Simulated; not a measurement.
**Two states of Ti2MnO4**

```xyz
14
Lattice="0.0000 4.2604 4.2604 4.2604 0.0000 4.2604 4.2604 4.2604 0.0000" Properties=species:S:1:pos:R:3 pbc="T T T"
Mn    1.0651    1.0651    1.0651
Mn    7.4556    7.4556    7.4556
Ti    4.2604    4.2604    4.2604
Ti    4.2604    2.1302    2.1302
Ti    2.1302    2.1302    4.2604
Ti    2.1302    4.2604    2.1302
O     2.2213    2.2213    2.2213
O     6.2994    4.3515    4.3515
O     4.1692    4.1692    2.2213
O     4.3515    6.2994    4.3515
O     2.2213    4.1692    4.1692
O     6.2994    6.2994    6.2994
O     4.1692    2.2213    4.1692
O     4.3515    4.3515    6.2994
```

The numbers come from plane-wave PAW DFT: PBE, with U_eff = 6.51 eV on Mn d, U_eff = 5.38 eV on Ti d, U_eff = 2.58 eV on O p (all-electron-ortho-atomic projectors), 420 eV, 5×5×5 Γ-centred k points, fermi-dirac occupations (width 0.1 eV). Nothing was relaxed.

State A: Mn1 up, Mn2 up, Ti3 down, Ti4 down, Ti5 down, Ti6 down (collinear spin). State B: Mn1 up, Mn2 up, Ti3 up, Ti4 down, Ti5 down, Ti6 down (collinear spin).

Q: Which state is lower, and how do they differ?

A: State A is lower by 1.6 meV an atom at zero smearing.

```json
{"state": "A", "free energy (meV/atom)": "0.0", "largest moment in a small sphere (μB)": "4.04", "net moment (μB/cell)": "6.00", "gap on mesh (eV)": "3.29", "pressure (GPa)": "21.4", "largest force (eV/Å)": "0.57"}
{"state": "B", "free energy (meV/atom)": "1.6", "largest moment in a small sphere (μB)": "4.04", "net moment (μB/cell)": "8.00", "gap on mesh (eV)": "2.94", "pressure (GPa)": "21.5", "largest force (eV/Å)": "0.59"}
```

Origin: a known structure type with other elements, at an estimated volume, so it need not be a known compound. Caveats: atoms or cell far from equilibrium; an odd or shifted mesh can miss the band edges, so this level's true gap may be smaller.

Time and hardware: of two timed runs behind this (inputs of 14 atoms), the shorter needed 1.8 min of wall time and the longer 2.3 min, on 2 threads (processor not recorded). The program was a development build.
